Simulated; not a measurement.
Steps from a short run of molecular dynamics on a 1×1×1 supercell (4 atoms) of CdHgTe2 (ordering on zincblende), relaxed with r2SCAN; forces from PBEsol, 4×4×4 mesh, Fermi-Dirac smearing of 0.069 eV, Langevin thermostat and barostat (NPT), set at 800 K. Classical nuclei, no spin polarisation; a few dozen steps show the first response, not equilibrium. The structure comes from a prototype and may be hypothetical.

**Question.** At 6 fs the positions in Å are
```
cell (Å): 2.323 1.341 7.569; -2.323 1.341 7.569; 0.000 -2.683 7.569
Cd   2.326   1.374   7.587
Hg   0.004  -0.007  11.355
Te  -0.005  -0.002   8.503
Te  -0.007  -0.019  19.863
```
What are the forces, and how far does the free energy (smearing included) lie above that of step 0, with the atoms on their sites?

**Answer.** 1.0 meV an atom; forces in eV/Å:
```
cell (Å), as above: 2.323 1.341 7.569; -2.323 1.341 7.569; 0.000 -2.683 7.569
Cd  -0.028  -0.143  -0.104
Hg  -0.032  -0.041  -0.029
Te   0.025   0.135   0.033
Te   0.035   0.049   0.101
```

**Question.** At 24 fs the positions in Å are
```
cell (Å): 2.323 1.341 7.569; -2.323 1.341 7.569; 0.000 -2.683 7.569
Cd   2.312   1.446   7.619
Hg   0.002  -0.049  11.376
Te  -0.018  -0.022   8.493
Te  -0.043  -0.048  19.869
```
What are the forces, and how far does the free energy (smearing included) lie above that of step 0, with the atoms on their sites?

**Answer.** 12.4 meV an atom; forces in eV/Å:
```
cell (Å), as above: 2.323 1.341 7.569; -2.323 1.341 7.569; 0.000 -2.683 7.569
Cd  -0.020  -0.641  -0.281
Hg  -0.140  -0.001  -0.102
Te   0.002   0.632   0.224
Te   0.159   0.010   0.159
```

**Question.** At 54 fs the positions in Å are
```
cell (Å): 2.308 1.332 7.519; -2.308 1.332 7.519; 0.000 -2.665 7.519
Cd   2.255   1.496   7.598
Hg  -0.006  -0.130  11.301
Te  -0.015   0.031   8.450
Te  -0.096  -0.097  19.745
```
What are the forces, and how far does the free energy (smearing included) lie above that of step 0, with the atoms on their sites?

**Answer.** 18.0 meV an atom; forces in eV/Å:
```
cell (Å), as above: 2.308 1.332 7.519; -2.308 1.332 7.519; 0.000 -2.665 7.519
Cd   0.113  -0.738  -0.408
Hg  -0.349   0.119  -0.093
Te  -0.165   0.692   0.227
Te   0.401  -0.074   0.274
```

**Question.** At 72 fs the positions in Å are
```
cell (Å): 2.295 1.325 7.477; -2.295 1.325 7.477; 0.000 -2.650 7.477
Cd   2.239   1.474   7.586
Hg  -0.017  -0.172  11.231
Te   0.010   0.100   8.429
Te  -0.103  -0.145  19.632
```
What are the forces, and how far does the free energy (smearing included) lie above that of step 0, with the atoms on their sites?

**Answer.** 15.1 meV an atom; forces in eV/Å:
```
cell (Å), as above: 2.295 1.325 7.477; -2.295 1.325 7.477; 0.000 -2.650 7.477
Cd   0.293  -0.236  -0.470
Hg  -0.356   0.073   0.005
Te  -0.359   0.147   0.059
Te   0.422   0.016   0.406
```

**Question.** At 78 fs the positions in Å are
```
cell (Å): 2.293 1.324 7.471; -2.293 1.324 7.471; 0.000 -2.648 7.471
Cd   2.236   1.462   7.592
Hg  -0.022  -0.176  11.226
Te   0.021   0.119   8.430
Te  -0.095  -0.166  19.615
```
What are the forces, and how far does the free energy (smearing included) lie above that of step 0, with the atoms on their sites?

**Answer.** 16.7 meV an atom; forces in eV/Å:
```
cell (Å), as above: 2.293 1.324 7.471; -2.293 1.324 7.471; 0.000 -2.648 7.471
Cd   0.383  -0.065  -0.504
Hg  -0.294  -0.006   0.027
Te  -0.446  -0.043   0.032
Te   0.357   0.114   0.445
```

**Question.** At 90 fs the positions in Å are
```
cell (Å): 2.286 1.320 7.447; -2.286 1.320 7.447; 0.000 -2.639 7.447
Cd   2.218   1.439   7.579
Hg  -0.044  -0.186  11.198
Te   0.032   0.140   8.419
Te  -0.072  -0.203  19.558
```
What are the forces, and how far does the free energy (smearing included) lie above that of step 0, with the atoms on their sites?

**Answer.** 22.2 meV an atom; forces in eV/Å:
```
cell (Å), as above: 2.286 1.320 7.447; -2.286 1.320 7.447; 0.000 -2.639 7.447
Cd   0.576   0.171  -0.542
Hg  -0.123  -0.164   0.059
Te  -0.623  -0.302   0.013
Te   0.169   0.296   0.471
```

The PBEsol dynamics run behind this (4 atoms in its input) took 2.9 min (wall time) on 4 threads of Arm Neoverse V1, with a peak memory of 0.69 GiB. The command was `dft run input.yaml --threads 4 --pin off --max-ram 3686MiB --backend cpu --events-out ev --progress --plain --runs-dir out`. The host was shared with other jobs. The program was a development build.
